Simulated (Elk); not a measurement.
# Core levels through a slab: Ir (111), 5 layers

The slab, cut from the fcc crystal, was relaxed on PAW files and then solved with all electrons:

```
CELL_PARAMETERS angstrom
2.73803 0.00000 0.00000
-1.36901 2.37120 0.00000
0.00000 0.00000 21.94240
ATOMIC_POSITIONS crystal
Ir 0.83333 0.16667 0.29863
Ir 0.16667 0.83333 0.39838
Ir 0.50000 0.50000 0.50000
Ir 0.83333 0.16667 0.60162
Ir 0.16667 0.83333 0.70137
```

Computed with Elk 11.2.3 (with local patches); functional PBE, scalar-relativistic. Settings: a Γ-centred 13×13×1 k mesh, Fermi–Dirac smearing of 0.1 eV, R·Kmax = 7, lmax = 8, sphere radii Ir 2.44 bohr, no spin polarisation. Methods: all-electron APW+lo with Dirac cores.

Spin–orbit coupling is left out of the bands (the Dirac cores keep it), which matters for the heavy atoms. The cell is 1×1, so reconstructions are forbidden, and in slabs of four or five layers the relaxations can be far larger than at a real surface. Elk's basis wasn't converged run by run.

Kohn–Sham Ir 5s levels count as depth below the Fermi level.

```
atom  height (Å)  level (eV)  sphere charge (e)
 Ir1        0.00       92.34             75.113
 Ir2        2.19       92.90             75.241
 Ir3        4.42       92.88             75.237
```

Question: What work function follows from the Coulomb potential in the vacuum?

Answer: 5.94 eV.

Time and hardware: of two timed runs behind this (inputs of 3 to 5 atoms), the shorter needed 13 s of wall time and the longer 33 s, on 2 threads of Intel Xeon 6975P-C (Granite Rapids). Launch command: `OMP_NUM_THREADS=2 elk`. The hosts were shared with other jobs, which can slow a run.
